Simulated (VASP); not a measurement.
# TbAs (Fm-3m) in VASP: notebook

One crystal, TbAs, is run at these levels: PBE+U; tasks: single point.

Everything below comes from runs of VASP 6.6.1. Logs are shortened: lines on timing, memory, paths and dates and some standing lists are left out, and cuts for length are marked.

## 1. The structure

The structure is cubic, space group Fm-3m (No. 225). The conventional cell has a = 5.827 Å, b = 5.827 Å, c = 5.827 Å, α = 90.00°, β = 90.00°, γ = 90.00°. Tb (site symmetry m-3m) is surrounded by 6 As at 2.91 Å. As (site symmetry m-3m) has 6 Tb at 2.91 Å as nearest neighbours.

The cell was built by a generator and isn't the measured one.

## 2. Single point, PBE+U, collinear spin, typed start

INCAR reads:

```
SYSTEM = TbAs
PREC = Accurate
ENCUT = 520
EDIFF = 1E-7
ISMEAR = 0
SIGMA = 0.05
LREAL = .False.
LASPH = .True.
NELM = 150
ALGO = Normal
ISIF = 2
LWAVE = .False.
LCHARG = .False.
ISPIN = 2
MAGMOM = 6 0
LORBIT = 11
LMAXMIX = 6
LDAU = .True.
LDAUTYPE = 2
LDAUL = 3 -1
LDAUU = 6 0
LDAUJ = 0 0
LDAUPRINT = 1
GGA = PE
NBANDS = 23
```

KPOINTS reads:

```
regular mesh
0
Gamma
  8 8 8
  0 0 0
```

POSCAR reads:

```
TbAs
1.0
    0.0000000000      2.9135002735      2.9135002735
    2.9135002735      0.0000000000      2.9135002735
    2.9135002735      2.9135002735      0.0000000000
Tb As
1 1
Direct
    0.5000000000      0.5000000000      0.5000000000
    0.0000000000      0.0000000000      0.0000000000
```

Potentials or basis: VASP PAW PBE potentials, release 64 (Tb, As).

Run with:

```bash
> cat potpaw_PBE.64/Tb/POTCAR potpaw_PBE.64/As/POTCAR > POTCAR
> mpirun -np 1 vasp_std > vasp.out
```

OUTCAR:

```text
SYSTEM = TbAs
   PREC = Accurate
   ENCUT = 520
   EDIFF = 1E-7
   ISMEAR = 0
   LREAL = .False.
   LASPH = .True.
   NELM = 150
   ISIF = 2
   ISPIN = 2
   LORBIT = 11
   GGA = PE

 ion  position               nearest neighbor table
   1  0.500  0.500  0.500-   2 2.91   2 2.91   2 2.91   2 2.91   2 2.91   2 2.91
   2  0.000  0.000  0.000-   1 2.91   1 2.91   1 2.91   1 2.91   1 2.91   1 2.91

  LATTYP: Found a face centered cubic cell.
 ALAT       =     5.8270005470

  Lattice vectors:

 A1 = (   0.0000000000,   2.9135002735,   2.9135002735)
 A2 = (   2.9135002735,   0.0000000000,   2.9135002735)
 A3 = (   2.9135002735,   2.9135002735,   0.0000000000)

Analysis of symmetry for initial positions (statically):
=====================================================================
 Subroutine PRICEL returns:
 Original cell was already a primitive cell.

 Routine SETGRP: Setting up the symmetry group for a
 face centered cubic supercell.

 Subroutine GETGRP returns: Found 48 space group operations
 (whereof 48 operations were pure point group operations)
 out of a pool of 48 trial point group operations.

The static configuration has the point symmetry O_h .

Analysis of symmetry for dynamics (positions and initial velocities):
=====================================================================
 Subroutine PRICEL returns:
 Original cell was already a primitive cell.

 Routine SETGRP: Setting up the symmetry group for a
 face centered cubic supercell.

 Subroutine GETGRP returns: Found 48 space group operations
 (whereof 48 operations were pure point group operations)
 out of a pool of 48 trial point group operations.

The dynamic configuration has the point symmetry O_h .

Analysis of structural, dynamic, and magnetic symmetry:
=====================================================================
 Subroutine PRICEL returns:
 Original cell was already a primitive cell.

 Routine SETGRP: Setting up the symmetry group for a
 face centered cubic supercell.

 Subroutine GETGRP returns: Found 48 space group operations
 (whereof 48 operations were pure point group operations)
 out of a pool of 48 trial point group operations.

The overall configuration has the point symmetry O_h .

 Subroutine INISYM returns: Found 48 space group operations
 (whereof 48 operations are pure point group operations),
 and found     1 'primitive' translations

----------------------------------------------------------------------------------------

                                     Primitive cell

  volume of cell :      49.4624

  direct lattice vectors                    reciprocal lattice vectors
     0.000000000  2.913500273  2.913500273    -0.171614880  0.171614880  0.171614880
     2.913500273  0.000000000  2.913500273     0.171614880 -0.171614880  0.171614880
     2.913500273  2.913500273  0.000000000     0.171614880  0.171614880 -0.171614880

  length of vectors
     4.120311601  4.120311601  4.120311601     0.297245692  0.297245692  0.297245692

  position of ions in fractional coordinates (direct lattice)
     0.500000000  0.500000000  0.500000000
     0.000000000  0.000000000  0.000000000

  ion indices of the primitive-cell ions
   primitive index   ion index
                 1           1
                 2           2

----------------------------------------------------------------------------------------

 KPOINTS: regular mesh

Automatic generation of k-mesh.
 Grid dimensions read from file:
 generate k-points for:    8    8    8

[... 63 lines left out ...]
   EDIFF  = 0.1E-06   stopping-criterion for ELM
   LREAL  =      F    real-space projection
   EDIFFG = 0.1E-05   stopping-criterion for IOM
   NSW    =      0    number of steps for IOM
   IBRION =     -1    ionic relax: 0-MD 1-quasi-New 2-CG
   NFREE  =      0    steps in history (QN), initial steepest desc. (CG)
   ISIF   =      2    stress and relaxation
   ISYM   =      2    0-nonsym 1-usesym 2-fastsym
   POTIM  = 0.5000    time-step for ionic-motion
   TEBEG  =    0.0;   TEEND  =   0.0 temperature during run
   PSTRESS=    0.0 pullay stress
   NELECT =      24.0000    total number of electrons
   NUPDOWN=      -1.0000    fix difference up-down
   EMIN   =  10.00;   EMAX   =-10.00  energy-range for DOS
   EFERMI =   0.00;   METHOD = LEGACY
   ISMEAR =     0;   SIGMA  =   0.05  broadening in eV -4-tet -1-fermi 0-gaus
   EFERMI_NEDOS =   21; number of points for ismear=-14 and -15
   IALGO  =     38    algorithm
   IMIX   =      4    mixing-type and parameters
     AMIX     =   0.40;   BMIX     =  1.00
     AMIX_MAG =   1.60;   BMIX_MAG =  1.00
  volume/ion in A,a.u.               =      24.73       166.89
  Fermi-wavevector in a.u.,A,eV,Ry     =   1.286432  2.431004 22.516382  1.654907
  Thomas-Fermi vector in A             =   2.418507
   LORBIT       =     11    0 simple, 1 ext, 2 COOP (PROOUT), +10 PAW based schemes
 LDA+U is selected, type is set to LDAUTYPE =  2
   angular momentum for each species LDAUL =     3   -1
   U (eV)           for each species LDAUU =   6.0  0.0
   J (eV)           for each species LDAUJ =   0.0  0.0
   GGA     = PE    functional components
   LHFCALC =     F    Hartree Fock is set to
   AEXX    =    0.0000 exact exchange contribution
   IVDW    =     0    specifies the selected vdW correction
   LEPSILON=     F    determine dielectric tensor
   LRPA    =     F    only Hartree local field effects (RPA)
 spin polarized calculation
 Gauss-broadening in eV      SIGMA  =   0.05
  energy-cutoff  :      520.00
  volume of cell :       49.46
 maximum number of plane-waves:      1363
   NGX = 15   NGY = 15   NGZ = 15

atom =   1  type =  1  l = 3

 onsite density matrix

spin component  1

  0.9928 -0.0000  0.0004  0.0000 -0.0000 -0.0000 -0.0000
 -0.0000  0.9923 -0.0000  0.0000 -0.0000 -0.0000 -0.0000
  0.0004 -0.0000  0.9926 -0.0000 -0.0000 -0.0000 -0.0000
  0.0000  0.0000 -0.0000  0.9931  0.0000  0.0000  0.0000
 -0.0000 -0.0000 -0.0000  0.0000  0.9926 -0.0000 -0.0004
 -0.0000 -0.0000 -0.0000  0.0000 -0.0000  0.9922 -0.0000
 -0.0000 -0.0000 -0.0000  0.0000 -0.0004 -0.0000  0.9928

spin component  2

  0.1243  0.0000 -0.1491 -0.0000  0.0000 -0.0000 -0.0000
  0.0000  0.0005  0.0000 -0.0000 -0.0000  0.0000 -0.0000
 -0.1491  0.0000  0.2013  0.0000 -0.0000 -0.0000 -0.0000
 -0.0000 -0.0000  0.0000  0.0088  0.0000 -0.0000  0.0000
  0.0000 -0.0000 -0.0000  0.0000  0.2013  0.0000  0.1491
 -0.0000  0.0000 -0.0000 -0.0000  0.0000  0.3167 -0.0000
 -0.0000 -0.0000 -0.0000  0.0000  0.1491 -0.0000  0.1243

 occupancies and eigenvectors

  o =  0.0005  v =  0.0000  0.0000  0.0000  0.0000  0.0000  0.0000  0.0000  0.0000  1.0000 -0.0000 -0.0000  0.0000 -0.0000 -0.0000      0.0000  0.0000  0.0000  0.0000  0.0000  0.0000  0.0000  0.0000  0.0000  0.0000  0.0000  0.0000  0.0000  0.0000
  o =  0.0088  v =  0.0000  0.0000  0.0000  0.0000  0.0000  0.0000  0.0000 -0.7906  0.0000 -0.6124 -0.0000  0.0000 -0.0000 -0.0000      0.0000  0.0000  0.0000  0.0000  0.0000  0.0000  0.0000  0.0000  0.0000  0.0000  0.0000  0.0000  0.0000  0.0000
  o =  0.0088  v =  0.0000  0.0000  0.0000  0.0000  0.0000  0.0000  0.0000  0.0000  0.0000 -0.0000  0.0009 -0.6124  0.0000  0.7906      0.0000  0.0000  0.0000  0.0000  0.0000  0.0000  0.0000  0.0000  0.0000  0.0000  0.0000  0.0000  0.0000  0.0000
  o =  0.0088  v =  0.0000  0.0000  0.0000  0.0000  0.0000  0.0000  0.0000  0.0000  0.0000 -0.0000  1.0000  0.0006  0.0000 -0.0007      0.0000  0.0000  0.0000  0.0000  0.0000  0.0000  0.0000  0.0000  0.0000  0.0000  0.0000  0.0000  0.0000  0.0000
  o =  0.3167  v =  0.0000  0.0000  0.0000  0.0000  0.0000  0.0000  0.0000  0.0000 -0.0000  0.0000  0.0000  0.0001 -1.0000  0.0001      0.0000  0.0000  0.0000  0.0000  0.0000  0.0000  0.0000  0.0000  0.0000  0.0000  0.0000  0.0000  0.0000  0.0000
  o =  0.3167  v =  0.0000  0.0000  0.0000  0.0000  0.0000  0.0000  0.0000 -0.6124  0.0000  0.7906  0.0000 -0.0000  0.0000  0.0000      0.0000  0.0000  0.0000  0.0000  0.0000  0.0000  0.0000  0.0000  0.0000  0.0000  0.0000  0.0000  0.0000  0.0000
  o =  0.3167  v =  0.0000  0.0000  0.0000  0.0000  0.0000  0.0000  0.0000  0.0000  0.0000 -0.0000  0.0000 -0.7906 -0.0001 -0.6124      0.0000  0.0000  0.0000  0.0000  0.0000  0.0000  0.0000  0.0000  0.0000  0.0000  0.0000  0.0000  0.0000  0.0000
  o =  0.9922  v =  0.0000  0.0000 -0.0000 -0.0000  0.0001  1.0000  0.0001  0.0000  0.0000  0.0000  0.0000  0.0000  0.0000  0.0000      0.0000  0.0000  0.0000  0.0000  0.0000  0.0000  0.0000  0.0000  0.0000  0.0000  0.0000  0.0000  0.0000  0.0000
  o =  0.9922  v =  0.6124 -0.0000 -0.7906 -0.0000 -0.0003 -0.0000 -0.0003  0.0000  0.0000  0.0000  0.0000  0.0000  0.0000  0.0000      0.0000  0.0000  0.0000  0.0000  0.0000  0.0000  0.0000  0.0000  0.0000  0.0000  0.0000  0.0000  0.0000  0.0000
  o =  0.9922  v = -0.0003 -0.0000  0.0003  0.0000 -0.7906  0.0001 -0.6124  0.0000  0.0000  0.0000  0.0000  0.0000  0.0000  0.0000      0.0000  0.0000  0.0000  0.0000  0.0000  0.0000  0.0000  0.0000  0.0000  0.0000  0.0000  0.0000  0.0000  0.0000
  o =  0.9923  v =  0.0000  1.0000 -0.0000 -0.0000 -0.0000 -0.0000 -0.0000  0.0000  0.0000  0.0000  0.0000  0.0000  0.0000  0.0000      0.0000  0.0000  0.0000  0.0000  0.0000  0.0000  0.0000  0.0000  0.0000  0.0000  0.0000  0.0000  0.0000  0.0000
  o =  0.9931  v =  0.0000 -0.0000  0.0000 -1.0000  0.0008 -0.0000 -0.0010  0.0000  0.0000  0.0000  0.0000  0.0000  0.0000  0.0000      0.0000  0.0000  0.0000  0.0000  0.0000  0.0000  0.0000  0.0000  0.0000  0.0000  0.0000  0.0000  0.0000  0.0000
  o =  0.9931  v =  0.7906 -0.0000  0.6124  0.0000 -0.0000 -0.0000 -0.0000  0.0000  0.0000  0.0000  0.0000  0.0000  0.0000  0.0000      0.0000  0.0000  0.0000  0.0000  0.0000  0.0000  0.0000  0.0000  0.0000  0.0000  0.0000  0.0000  0.0000  0.0000
  o =  0.9931  v = -0.0000  0.0000 -0.0000 -0.0012 -0.6124 -0.0000  0.7906  0.0000  0.0000  0.0000  0.0000  0.0000  0.0000  0.0000      0.0000  0.0000  0.0000  0.0000  0.0000  0.0000  0.0000  0.0000  0.0000  0.0000  0.0000  0.0000  0.0000  0.0000

 number of electron      23.9999992 magnetization       6.0321239

 Free energy of the ion-electron system (eV)
  ---------------------------------------------------
  ext. energy  EPLUGINS =         0.00000000
  ---------------------------------------------------
  free energy    TOTEN  =       -14.75847025 eV

  energy without entropy =      -14.73461855  energy(sigma->0) =      -14.74654440

 E-fermi :   3.9214     XC(G=0): -10.3626

 val. band max:        3.9204709476   @ k =  -0.3750   0.3750   0.0000
 cond. band min:       3.9214723300   @ k =  -0.3750   0.5000   0.1250
 fundamental gap:      0.0010013825
 Fermi energy:         3.9214031342

 spin component 1

 k-point     1 :       0.0000    0.0000    0.0000
  band No.  band energies     occupation
      1     -42.9226      1.00000
      2     -19.2769      1.00000
      3     -19.2769      1.00000
      4     -19.2769      1.00000
      5      -7.1744      1.00000
      6      -4.6366      1.00000
[... 1241 lines left out ...]
     22      13.7711      0.00000
     23      13.8062      0.00000

 [... further k-points ...]

------------------------ aborting loop because EDIFF is reached ----------------------------------------

  FORCE on cell =-STRESS in cart. coord.  units (eV):
  Direction    XX          YY          ZZ          XY          YZ          ZX
  --------------------------------------------------------------------------------------
  -------------------------------------------------------------------------------------
  Total        0.0266837      0.0266837      0.0266837     -0.0000000      0.0000000      0.0000000
  in kB        0.8643345      0.8643345      0.8643345     -0.0000000      0.0000000      0.0000000
  external PRESSURE =       0.8643345 kB  Pullay stress =       0.0000000 kB

 VOLUME and BASIS-vectors are now :
 -----------------------------------------------------------------------------
  energy-cutoff  :      520.00
  volume of cell :       49.46
      direct lattice vectors                 reciprocal lattice vectors
     0.000000000  2.913500273  2.913500273    -0.171614880  0.171614880  0.171614880
     2.913500273  0.000000000  2.913500273     0.171614880 -0.171614880  0.171614880
     2.913500273  2.913500273  0.000000000     0.171614880  0.171614880 -0.171614880

 POSITION                                       TOTAL-FORCE (eV/Angst)
 -----------------------------------------------------------------------------------
      2.91350      2.91350      2.91350         0.000000     -0.000000      0.000000
      0.00000      0.00000      0.00000        -0.000000      0.000000     -0.000000
 -----------------------------------------------------------------------------------
    total drift:                               -0.000000     -0.000000      0.000000

  FREE ENERGIE OF THE ION-ELECTRON SYSTEM (eV)
  ---------------------------------------------------
  free  energy   TOTEN  =       -14.7584702460 eV

  energy  without entropy=      -14.7346185539  energy(sigma->0) =      -14.74654440

 total charge

# of ion       s       p       d       f       tot
--------------------------------------------------
    1        2.035   5.650   0.565   7.919  16.170
    2        1.206   1.652   0.016   0.000   2.874
--------------------------------------------------
tot          3.241   7.302   0.581   7.919  19.043

 magnetization (x)

# of ion       s       p       d       f       tot
--------------------------------------------------
    1       -0.004  -0.060   0.046   5.968   5.950
    2       -0.005  -0.024  -0.001   0.000  -0.030
--------------------------------------------------
tot         -0.009  -0.084   0.046   5.968   5.920
```

It took 9.5 min on 1 thread of Intel Xeon Platinum 8559C (Emerald Rapids), shared host; peak memory 0.25 GiB.

What came out:

```
Free energy                                           : -14.7585 eV
Pressure                                              : 0.1 GPa
Band gap on the k mesh                                : none (metal or under the smearing width)
Net moment                                            : 6.03 μB per cell
Site moments                                          : Tb +5.95; As -0.03 μB
Valence electrons inside the program's atomic spheres : Tb 16.17; As 2.87
```

Eigenvalues of the final occupation matrices:
| site | spin | trace | eigenvalues |
| --- | --- | --- | --- |
| site 1 f | 1 | 6.95 | 0.99 0.99 0.99 0.99 0.99 0.99 0.99 |
| site 1 f | 2 | 0.98 | 0.00 0.01 0.01 0.01 0.32 0.32 0.32 |

Caveat: the magnetic or orbital state may not be the lowest; spin-orbit coupling is left out, which moves the levels of the heavy elements. The state reached can hang on the start; a lower one may exist.

## 3. Single point, PBE+U, collinear spin, typed start

INCAR reads:

```
SYSTEM = TbAs
ALGO = Normal
EDIFF = 1E-6
ENCUT = 520
GGA = PE
ISIF = 2
ISMEAR = 0
ISPIN = 2
LASPH = .True.
LCHARG = .False.
LDAU = .True.
LDAUJ = 0 0
LDAUL = 3 -1
LDAUPRINT = 1
LDAUTYPE = 2
LDAUU = 6 0
LMAXMIX = 6
LORBIT = 11
LREAL = .False.
LWAVE = .False.
MAGMOM = 6 0
NBANDS = 23
NELM = 150
PREC = Accurate
SIGMA = 0.05
```

KPOINTS reads:

```
k-points
0
Gamma
  4 4 4
  0 0 0
```

POSCAR is that of step 2.

Potentials or basis: VASP PAW PBE potentials, release 64 (Tb, As).

Run with:

```bash
> cat potpaw_PBE.64/Tb/POTCAR potpaw_PBE.64/As/POTCAR > POTCAR
> mpirun -np 1 vasp_std > vasp.out
```

It took 3.9 min on 1 thread of Intel Xeon Platinum 8559C (Emerald Rapids), shared host; peak memory 0.23 GiB.

The run converged. Its results:

```
Free energy                                           : -14.7141 eV
Pressure                                              : -0.7 GPa
Band gap on the k mesh                                : none (metal or under the smearing width)
Net moment                                            : 6.12 μB per cell
Site moments                                          : Tb +5.98; As -0.02 μB
Valence electrons inside the program's atomic spheres : Tb 16.17; As 2.87
```

Levels at points of the mesh, in eV from the Fermi level:
Spin up:
| k point | band 11 | band 12 | band 13 | band 14 | band 15 | band 16 | band 17 | band 18 | band 19 | band 20 |
| --- | --- | --- | --- | --- | --- | --- | --- | --- | --- | --- |
| (0.00, 0.00, 0.00) | -8.18 | -8.18 | 0.44 | 0.44 | 0.44 | 1.07 | 1.07 | 1.07 | 1.86 | 1.86 |
| (0.50, 0.00, 0.00) | -8.21 | -8.18 | -4.58 | -2.28 | -2.28 | 3.50 | 3.50 | 3.69 | 3.83 | 7.36 |
| (0.50, 0.50, 0.00) | -8.21 | -8.21 | -2.77 | -0.78 | -0.73 | -0.73 | 2.94 | 3.76 | 4.34 | 4.34 |
Spin down:
```csv
k point,band 5,band 6,band 7,band 8,band 9,band 10,band 11,band 12,band 13,band 14
"(0.00, 0.00, 0.00)",-11.07,0.04,0.04,0.04,0.09,0.09,0.09,1.55,1.55,1.55
"(0.50, 0.00, 0.00)",-9.52,-4.40,-2.10,-2.10,-0.01,-0.01,0.09,2.01,2.29,2.29
"(0.50, 0.50, 0.00)",-10.16,-2.54,-0.97,-0.97,-0.42,0.00,0.33,0.33,2.25,2.42
```

Eigenvalues of the final occupation matrices:
```csv
site,spin,trace,eigenvalues
site 1 f,1,6.95,0.99 0.99 0.99 0.99 0.99 0.99 0.99
site 1 f,2,0.98,0.00 0.01 0.01 0.01 0.32 0.32 0.32
```

Caveat: the k mesh is coarse (spacing up to 0.47 Å⁻¹), so the values aren't converged; the magnetic or orbital state may not be the lowest; spin-orbit coupling is left out, which moves the levels of the heavy elements. The state reached can hang on the start; a lower one may exist.
